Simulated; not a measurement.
**Band transport in SiSnGe2**

Theory: DFT PBEsol, scalar-relativistic, plane waves, PAW. Settings: 420 eV plane-wave cutoff, Γ-centred 12×12×12 mesh, Fermi-Dirac smearing of 0.15 eV. No spin polarisation.

Equilibrium structure at this level:
```
Si Sn Ge
1.0
     2.05725    1.18775    6.76096
    -2.05725    1.18775    6.76096
     0.00000   -2.37551    6.76096
Si Sn Ge
1 1 2
Direct
  0.00015 0.00015 0.00015
  0.50071 0.50071 0.50071
  0.11787 0.11787 0.11787
  0.63127 0.63127 0.63127
```

The cell was built by swapping an element in a database structure (itself possibly hypothetical) and relaxing; it need not be the stable form of this composition. In a metal these results depend on the k mesh and the smearing. Spin–orbit coupling is left out, which matters for heavy elements.

Constant relaxation time and rigid bands. The levels are interpolated over the whole zone and filled by a Fermi function at the stated temperature, with the chemical potential set by the electron count. Seebeck coefficients of a few μV/K are small differences and uncertain even in sign.

Question: Give the Drude plasma energies, the density of states at the chemical potential and σ/τ at 300 K.

Answer:
- Plasma energy xx, yy, zz: 1.04, 1.04, 0.59 eV
- Density of states (thermally broadened): 0.19 states/eV/cell
- Conductivity over τ, xx, yy, zz: 0.2, 0.2, 0.1 ×10²⁰ (Ω·m·s)⁻¹

Question: And the Seebeck coefficient (μV/K)?

Answer:
```tsv
T (K)	Sxx	Syy	Szz
300	-28.3	-28.3	-56.0
600	-37.0	-37.0	-62.8
900	-38.0	-38.0	-60.0
```

Cost: 1 run of about 14 core-minutes, on Arm Neoverse V2 (shared hosts).